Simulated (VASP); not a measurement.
**CsI (strained CsCl): one PBE single-point calculation in two programs**

```yaml
crystal:
  lattice:
    - [4.60814, 0.00000, 0.00000]
    - [0.00000, 4.60814, 0.00000]
    - [0.00000, 0.00000, 4.42981]
  atoms:
    - { symbol: Cs, position: [0.00000, 0.00000, 0.00000] }
    - { symbol: I, position: [0.50000, 0.50000, 0.50000] }
```

Each program uses its own PAW datasets. VASP's cell holds 16 valence electrons and the unnamed code's 26. The unnamed code's stress includes a Pulay correction; VASP's doesn't.

Cutoffs: 520 eV in VASP, 420 eV in the unnamed code. k meshes: 6×6×6 and 6×6×6.

```json
{"": "gap between bands v and c", "VASP": "3.76 eV", "unnamed code": "3.77 eV"}
{"": "least direct gap", "VASP": "3.84 eV", "unnamed code": "3.85 eV"}
{"": "pressure", "VASP": "1.0 GPa", "unnamed code": "0.9 GPa"}
```

Band v is the last that the valence electrons fill when counted band by band, and c is the next. Levels in eV from the top of v, the unnamed code:

```csv
point,v−1,v,c,c+1
Γ,-0.26,-0.08,3.77,4.00
X,-0.46,-0.22,5.04,6.37
M,-0.97,0.00,4.09,5.00
R,-1.43,-1.43,7.03,7.03
```

VASP:

| point | v−1 | v | c | c+1 |
| --- | --- | --- | --- | --- |
| Γ | -0.27 | -0.08 | 3.76 | 3.99 |
| X | -0.46 | -0.22 | 5.03 | 6.37 |
| M | -0.98 | 0.00 | 4.07 | 4.98 |
| R | -1.44 | -1.44 | 7.02 | 7.02 |

Cost: the PBE single point behind this (2 atoms in its input) needed 51 s of wall time on one MPI rank of Intel Xeon Platinum 8488C. Launch command: `mpirun -np 1 vasp_std`. The host was shared with other jobs, which can slow a run.
